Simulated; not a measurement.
## HfMoO₄ (Cmmm) at 4 levels of theory

One geometry, relaxed with PBE; plane waves with PAW potentials, scalar-relativistic unless the row names spin-orbit coupling. Collinear spin, ending at 2.0 μB a primitive cell. +U rows take U_eff Mo 4.38 eV on the d shells. Gaps are the least over mesh and band path; pressure is positive in compression.

```cif
data_structure
_symmetry_space_group_name_H-M 'Cmmm'
_symmetry_Int_Tables_number 65
_cell_length_a 6.7524
_cell_length_b 6.7674
_cell_length_c 3.2234
_cell_angle_alpha 90.000
_cell_angle_beta 90.000
_cell_angle_gamma 90.000
_cell_volume 147.30
loop_
_atom_site_label
_atom_site_type_symbol
_atom_site_symmetry_multiplicity
_atom_site_Wyckoff_symbol
_atom_site_fract_x
_atom_site_fract_y
_atom_site_fract_z
_atom_site_occupancy
Hf1 Hf 2 c 0.50000 0.00000 0.50000 1
Mo1 Mo 2 a 0.00000 0.00000 0.00000 1
O1 O 4 j 0.50000 0.68738 0.50000 1
O2 O 4 g 0.30155 0.00000 0.00000 1
```

```json
{"level": "PBE", "cutoff (eV)": "420", "k mesh": "6×6×10", "gap (eV)": "0", "pressure (GPa)": "0.0", "largest moment (μB)": "1.13"}
```

**Question.** What comes out on the same cell with r2SCAN, PBE with spin-orbit coupling, PBE+U?

**Answer.**
| level | cutoff (eV) | k mesh | gap (eV) | pressure (GPa) | largest moment (μB) |
| --- | --- | --- | --- | --- | --- |
| r2SCAN | 500 | 6×6×10 | 0 | -4.4 | 1.17 |
| PBE with spin-orbit coupling | 420 | 6×6×10 | 0 | -0.1 | 1.38 |
| PBE+U | 420 | 6×6×10 | 0.31 | 2.2 | 1.17 |

The state reached may not be the lowest one. Spin-orbit coupling matters for the bands of heavy elements and enters only rows that name it.

The cell was found from a structure generator's guess, not taken from experiment.

Time and hardware: 6 of the runs behind this (inputs of 6 atoms) needed 17 s to 5.8 min of wall time each (median 99 s), on one thread of Intel Xeon 6975P-C (Granite Rapids). For example: PBE cell relaxation (2 runs), 17 to 59 s each; r2SCAN single point, 2.2 min; PBE single point with spin-orbit coupling, 3.1 min; PBE+U single point, 5.8 min. Each time covers all that its run computed. The hosts were shared, and the program was a development build.
